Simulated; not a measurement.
# An In vacancy and an O vacancy, 2.23 Å apart on the ideal sites in bixbyite In2O3, 78 atoms, charge 0 (first site at 0.534, 0.500, 0.250 in fractions of the cell)

All numbers come from an electronic-structure code (PAW, plane waves, no spin–orbit coupling) at the single k point (¼, ¼, ¼) without its symmetry partners. The atoms were relaxed with PBEsol in a fixed cell; other functionals are single points on those atoms unless said otherwise. The valence top and gap of the host come from its small cell on a dense mesh, with the band extrema sought between the mesh points, lined up by the mean potential, PBEsol gap 1.04 eV, HSE06 gap 2.59 eV.

Cell: a = 10.161 Å, b = 10.161 Å, c = 10.161 Å, α = 90.00°, β = 90.00°, γ = 90.00°.

Nearest atoms after relaxation, from the placed atom (for vacancies from the middle of the vacant sites): O at 2.23 Å, O at 2.32 Å, O at 2.40 Å, In at 2.74 Å, In at 2.76 Å, In at 2.80 Å, O at 3.06 Å, O at 3.23 Å.

Chemical potentials μ are those of reference phases of the elements at zero temperature by the same functional (the usual solids, diamond for C, grey Sn, and the molecules H2, N2, O2, F2, Cl2, Br2 and S8).

| functional | E(defect) − E(host) − Σ nμ + q·E_VBM (eV) | monopole (eV) | alignment (eV) | formation energy at E_F = VBM (eV) | moment (μB) | wall time, shared host |
| --- | --- | --- | --- | --- | --- | --- |
| PBEsol | 8.66 | 0.00 | 0.00 | 8.66 | 1.0 | 7.7 s on NVIDIA GB200 (relaxation) |
| HSE06 | 9.15 | 0.00 | 0.00 | 9.15 | 1.0 | 59 s on NVIDIA GB200 |

HSE06 one-electron levels near the gap (the ten most localised at most), from the host's valence top:

```tsv
level (eV)	spin	filling	atoms sharing it	element of the atom with most weight
-0.02	up	1.00	25.7	spread
-0.01	down	1.00	26.9	spread
0.01	down	1.00	18.4	O
0.01	up	1.00	19.7	O
0.09	up	1.00	18.2	O
0.11	down	1.00	15.8	O
0.16	up	1.00	4.4	O
0.21	down	1.00	4.3	O
0.53	down	1.00	3.5	O
1.38	down	0.00	3.0	O
```

PBEsol tends to spread a hole over several anions where a hybrid would trap it on one, and single points on PBEsol atoms lack that distortion.

All elements are taken at their own reference at once; growth conditions shift these energies, within the limits that competing phases set.

One k point and a cell of this size can leave errors of several tenths of an eV in such numbers.
